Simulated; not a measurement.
Al5W: rattling a relaxed structure

The cell was found from a proposed guess, not taken from experiment.

The calculation used an electronic-structure code, DFT PBE, scalar-relativistic, plane waves, PAW. Cutoff 420 eV; k points 6×6×4 on the computed 12-atom cell (Γ-centred); Gaussian smearing, width 0.10 eV; no spin polarisation.

The cell below (12 atoms, space group P6_322 (No. 182)) is relaxed within its symmetry.

```
Al W
1.0
     4.91428    0.00000    0.00000
    -2.45714    4.25589    0.00000
     0.00000    0.00000    8.87541
Al W
10 2
Direct
  0.00000 0.00000 0.25000
  0.66210 0.00000 0.50000
  0.00000 0.66210 0.50000
  0.00000 0.00000 0.75000
  0.66210 0.66210 0.00000
  0.33790 0.33790 0.50000
  0.33790 0.00000 0.00000
  0.00000 0.33790 0.00000
  0.33333 0.66667 0.75000
  0.66667 0.33333 0.25000
  0.66667 0.33333 0.75000
  0.33333 0.66667 0.25000
```

For the test it was strained at random (σ = 1.5 % a component), the atoms were moved at random (σ = 0.15 Å), and all was relaxed again on a coarse 6×6×4 mesh (in the run’s order of axes) with 0.20 eV smearing, with no symmetry imposed.

Spin–orbit coupling, which can matter for W, is left out.

Problem. Is the structure stable against such a distortion?

Solution. It returns, within 1 meV/atom of the unmoved cell on that mesh and with the same symmetry when read at 0.1 Å. No instability shows in this cell; modes of other wave vectors, which need another repeat, aren't tested.

Wall time of the runs with 12 atoms in the input, where recorded: PBE single point, 6 s; PBE cell relaxation (2 runs), 28 s to 2.1 min each. They ran on one thread of Intel Xeon 6975P-C (Granite Rapids). Launch command: `dft run input.yaml --threads 1 --pin off --max-ram 2560MiB --backend cpu --events-out ev --progress --plain --runs-dir out`. The times give a sense of scale, and aren't a controlled comparison. The hosts were shared, and the program was a development build.
